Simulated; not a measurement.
Calculated S-33 NMR of the central transition for CdS under strain

Cell: a structure deposited in the COD, relaxed with PBE at fixed cell and then changed (z stretched by 2 %, ions relaxed).

```
Cd S
1.0
     0.00000    2.91650    2.97483
     2.91650    0.00000    2.97483
     2.91650    2.91650    0.00000
Cd S
1 1
Cartesian
  0.0000 0.0000 0.0000
  1.4583 1.4583 1.4874
```

Atom numbers follow the list; atoms alike are taken as one site, whose name carries the number of the first.

Computed with an electronic-structure code: DFT, PBE, plane waves and PAW, scalar-relativistic, 420 eV cutoff, Γ-centred 13×13×13 k-points, Fermi–Dirac smearing 0.02 eV.

S-33 has I = 3/2 and Q = -69.40 mb (Pyykkö 2018); at 9.4 T its Larmor frequency is ν₀ = 30.8 MHz. Only the quadrupole interaction is simulated: positions count from each site's isotropic chemical shift, and J coupling is left out, as are shift anisotropy and dipolar coupling, which fast spinning averages.

Simulated pattern of one S site (fast magic-angle spinning, Gaussian broadening 0.03 kHz):

offset (kHz), height and a bar:
```
  -0.9189          0 
  -0.8826          4 #
  -0.8464          6 ##
  -0.8101          6 ##
  -0.7739          6 ##
  -0.7376          6 ##
  -0.7014          7 ##
  -0.6651          7 ##
  -0.6288          7 ##
  -0.5926         10 ###
  -0.5563         76 #######################
  -0.5201         74 ######################
  -0.4838         53 ################
  -0.4476         47 ##############
  -0.4113         44 #############
  -0.3750         43 #############
  -0.3388         43 #############
  -0.3025         44 #############
  -0.2663         47 ##############
  -0.2300         53 ################
  -0.1938         64 ###################
  -0.1575        100 ##############################
  -0.1213         83 #########################
  -0.0850          2
```

(1) Which |C_Q| and η does the pattern imply?

## Answers

(1) The pattern spans 0.761 kHz before broadening and its centre of gravity is at -0.355 kHz, which fixes P_Q; the places of the horns and steps fix η. That gives P_Q = 0.661 MHz, |C_Q| = 0.661 MHz and η = 0.00. The sign of C_Q can't be read from the pattern.

An axis of threefold or higher order runs through S, so V_zz lies along it and η is zero.

Without spin–orbit coupling (the program notes it for Cd) the gradients can shift by some per cent, and by up to a factor of two, as the program warns.

Timing: the run behind this (2 atoms in its input) took 13 s on one thread of Intel Xeon Platinum 8375C (Ice Lake), with a peak memory of 0.58 GiB. The command was `dft run input.yaml --threads 1 --pin off --max-ram 3072MiB --backend cpu --events-out ev --progress --plain --runs-dir out`. The host was shared, and the program was a development build.
